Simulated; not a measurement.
Here is an unrelaxed guess for YPt3.

Space group Fm-3m (No. 225). a = 6.499 Å, b = 6.499 Å, c = 6.499 Å, α = 90.00°, β = 90.00°, γ = 90.00°
| atom | site | symmetry | x | y | z |
| --- | --- | --- | --- | --- | --- |
| Y | 4a | m-3m | 0.0000 | 0.0000 | 0.0000 |
| Pt | 8c | -43m | 0.2500 | 0.7500 | 0.7500 |
| Pt | 4b | m-3m | 0.5000 | 0.0000 | 0.0000 |

Method: DFT PBE, scalar-relativistic, plane waves, PAW. Cutoff 420 eV; k points 4×4×4 on the computed 4-atom cell (Γ-centred); Gaussian smearing, width 0.10 eV; no spin polarisation.

Energies over the elements count from the elements' standard structures at the same level, with no fitted energy shifts.

Question: How far from equilibrium is it?

Answer: The pressure is 11.0 GPa (it wants to expand), the largest force is 0.00 eV/Å (symmetry fixes the atoms), and the energy is −0.63 eV/atom against the elements. The shortest distance is 2.81 Å.

Question: How much does it gain on relaxing, and where does it end?

Answer: Relaxing gains under 0.1 eV/atom (the start's value is from the coarse mesh, so the gain is rough) in 9 ionic steps and ends at −0.67 eV/atom on the finer mesh. The symmetry stays Fm-3m (No. 225). The end has the BiF3 (D0_3) type. The volume per atom grows by 6.3 %, from 17.2 to 18.2 Å³. The shortest distance goes from 2.81 Å (Y–Pt and Pt–Pt) to 2.87 Å (Y–Pt and Pt–Pt). Conventional cell: a = 6.633 Å. Around Y lie 8 Pt at 2.87 Å and 6 Pt at 3.32 Å; around Pt on a site of symmetry -43m lie 4 Pt at 2.87 Å, 4 Y at 2.87 Å and 6 Pt at 3.32 Å; Pt on a site of symmetry m-3m has 8 Pt at 2.87 Å and 6 Y at 3.32 Å.

The last run used a 12×12×12 mesh for its 4-atom cell and Gaussian smearing of 0.10 eV. Spin–orbit coupling, which can matter for Pt, is left out. The relaxation can't lower the symmetry of the start. Symmetry constrained the relaxation, so the result can be a saddle point.

Wall-clock times with 4 atoms in the input, where recorded: PBE single point, 1.6 s; PBE cell relaxation (2 runs), 8.7 to 47 s each. They ran on one thread of Arm Neoverse V1. Launch command: `dft run input.yaml --threads 1 --pin off --max-ram 2048MiB --backend cpu --events-out ev --progress --plain --runs-dir out`. Each time covers all that its run computed. The hosts were shared, so the times are rough. The program was a development build.
